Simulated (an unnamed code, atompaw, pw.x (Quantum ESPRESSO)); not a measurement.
**Equation-of-state test of one PAW (atompaw) potential (silicon (Si))**

- Element: Si (Z = 14)
- Generator: atompaw 4.2.0.5
- Type: PAW
- Functional: PBEsol
- Relativity: scalar-relativistic
- Frozen core: [Ne]
- Valence charge: 4
- Reference configuration: 3s2 3p2
- Partial waves: 3s (bound): rc 2.25 bohr; 3s channel at 1.15 Ry: rc 2.25 bohr; 3p (bound): rc 2.25 bohr; 3p channel at 2.8 Ry: rc 2.25 bohr
- Local potential: bessel scheme, radius 1.45 bohr
- Core correction: smooth core density matched at 1.50 bohr
- Augmentation charge: besselshape compensation charge, radius 1.85 bohr; PAW radius 2.25 bohr; waves and projectors: custom polynom2 7 10 vanderbiltortho

Atomic tests: cutoffs needed: 6 Ry and 12 Ry (the cutoffs (Ry, on a coarse ladder) from which the occupation-weighted sum of valence levels, in a spherical-Bessel basis at the reference potential, stays within 10 and 1 mRy of its value at 400 Ry); ghost test: no extra level below or beside the all-electron valence levels (s, p, d, f tested) (spherical-Bessel basis up to 400 Ry, 20 bohr box); lowest eigenvalue of the overlap operator: 0.25 (s channel).

Crystal test: diamond Si in pw.x 7.5, no spin, 9³ k-points, Fermi–Dirac smearing 0.01 Ry, cutoffs 40/400 Ry. The reference is all-electron LAPW (unnamed code) with the same functional, mesh and smearing; V0 and B0 come from Birch–Murnaghan fits to the pressures at five volumes. Errors are pseudo minus all-electron; Δ is the rms difference of the E(V) curves that follow from these fits, minima aligned, over ±6 % about the mean V0. Mesh and smearing are coarse, so the numbers serve the comparison and aren't converged zero-temperature values; the lattice is a test structure that the element need not adopt.

All-electron: a0 = 5.432 Å (V0 = 20.04 Å³/atom), B0 = 93.4 GPa.

Problem. How far does the potential miss the all-electron equation of state?

Solution. mean pressure error (GPa): +2.18; a0 (Å): 5.473; a0 error (%): +0.76; B0 error (%): -2.7; Δ (meV/atom): 9.2. This is a poor potential for the solid.

```csv
V (Å³/atom),P all-electron (GPa),P pseudo (GPa)
19.005,5.52,8.05
19.505,2.66,5.00
20.005,0.14,2.31
20.505,-2.06,-0.05
21.005,-4.00,-2.13
```

Problem. At the middle volume, how do free energy and pressure move when the wave cutoff is lowered (ecutrho held at 400 Ry)?

Solution.

```json
{"cutoff (Ry)": "18", "shift of F (meV/atom)": "+1.4", "shift of P (GPa)": "-0.06"}
{"cutoff (Ry)": "24", "shift of F (meV/atom)": "+0.1", "shift of P (GPa)": "-0.00"}
{"cutoff (Ry)": "32", "shift of F (meV/atom)": "+0.0", "shift of P (GPa)": "-0.00"}
```

The run at the middle volume (35 k-points, 7 iterations) took about 12 s on one core of a shared host (AMD EPYC 7R43 64-Core Processor, 256 threads, 1004 GiB, load 159).
